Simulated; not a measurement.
## Structure search for Cd2SnO3

The calculation used DFT PBE, scalar-relativistic, plane waves, PAW. Settings: cutoff 420 eV, Γ-centred meshes spaced at most about 0.3 Å⁻¹, and about 0.25 Å⁻¹ or finer for metals (2π included), Gaussian smearing. No spin polarisation.

The zero of energy is the elements' standard structures at the same level (O₂ as a molecule); no fitted shifts are applied. The references include grey tin.

All energies are static (0 K, no zero-point motion). Only the structures computed here compete, so a lower one can exist. The zero gap of Cmmm at 16.1 Å³/atom may come from the functional, which often closes small gaps.

Invented guesses were relaxed alike, and ends that match in structure were merged. ΔE counts from the first row. Coordination counts O atoms around Cd and Sn (those within 1.25 times the shortest such distance or 1.15 times the sum of covalent radii; a plus sign parts nearer from farther groups; the shortest distance is added where it is long for a bond; a slash parts the counts of unlike sites). The ends were matched against large subsets of the Crystallography Open Database and the Materials Project, so a missing match doesn't prove that a structure is unreported.

```tsv
#	reached from	type and space group	atoms	Å³/atom	coordination	ΔE (meV/atom)	gap on mesh (eV)	in databases
1	Dy2CuAg3 type (P4mm)	P4mm (No. 99)	6	15.1	Cd 4/6, Sn 1+4	0	0.00	no match
2	Li2CeO3 type (Cmmm)	Cmmm (No. 65)	6	16.1	Cd 1+4, Sn 6 from 2.4 Å	145	0.00	no match
3	Pr3MgAl2 type (P4/mmm)	P4/mmm (No. 123)	6	13.5	Cd 8 from 2.6 Å, Sn 8 from 2.7 Å	472	0.00	no match
4	CeGa2Cu3 type (Cmmm)	Cmmm (No. 65)	6	17.5	Cd 4, Sn 2	635	0.00	no match
5	La2Al3Ge type (P-6m2)	P-6m2 (No. 187)	6	16.7	Cd 6 from 2.6 Å, Sn 3	1044	0.00	no match
```

The lowest: Space group P4mm (No. 99), tetragonal, a = 3.295 Å, c = 8.341 Å. Cd on its first site has 6 O at 2.21–2.40 Å; around Cd on its second site lie 4 O at 2.40 Å and 1 Sn at 2.90 Å; Sn has 1 O at 2.09 Å, 4 O at 2.35 Å and 1 Cd at 2.90 Å; around O on its first site lie 1 Cd at 2.21 Å and 4 Cd at 2.40 Å; O on its second site has 1 Cd at 2.34 Å and 4 Sn at 2.35 Å; 1 more site not described. Its energy over the elements is −1.02 eV/atom. It lies below the elements, which doesn't yet make it stable against other compounds or structures. An observed structure of this formula, if there is one, may be missing.

Space group P4mm (No. 99). a = 3.295 Å, b = 3.295 Å, c = 8.341 Å, α = 90.00°, β = 90.00°, γ = 90.00°
| atom | site | symmetry | x | y | z |
| --- | --- | --- | --- | --- | --- |
| Cd | 1a | 4mm | 0.0000 | 0.0000 | 0.9060 |
| Cd | 1b | 4mm | 0.5000 | 0.5000 | 0.5708 |
| Sn | 1b | 4mm | 0.5000 | 0.5000 | 0.2232 |
| O | 1a | 4mm | 0.0000 | 0.0000 | 0.6411 |
| O | 1a | 4mm | 0.0000 | 0.0000 | 0.1863 |
| O | 1b | 4mm | 0.5000 | 0.5000 | 0.9725 |

The second: Space group Cmmm (No. 65), orthorhombic, a = 4.894 Å, b = 10.781 Å, c = 3.651 Å. Cd has 1 O at 2.20 Å and 4 O at 2.43–2.45 Å; Sn has 6 O at 2.42–2.45 Å; around O on a site of symmetry m2m lie 1 Cd at 2.20 Å, 2 Sn at 2.42 Å and 2 Cd at 2.45 Å; around O on a site of symmetry mmm lie 4 Cd at 2.43 Å and 2 Sn at 2.45 Å. Counting O atoms around Cd and Sn, the first has Cd 4/6, Sn 1+4 and the second has Cd 1+4, Sn 6 from 2.4 Å. Cells relaxed within their symmetry can be saddle points. Some structure types and database cells were kept out of the candidates from the start, so a known form may be missing.
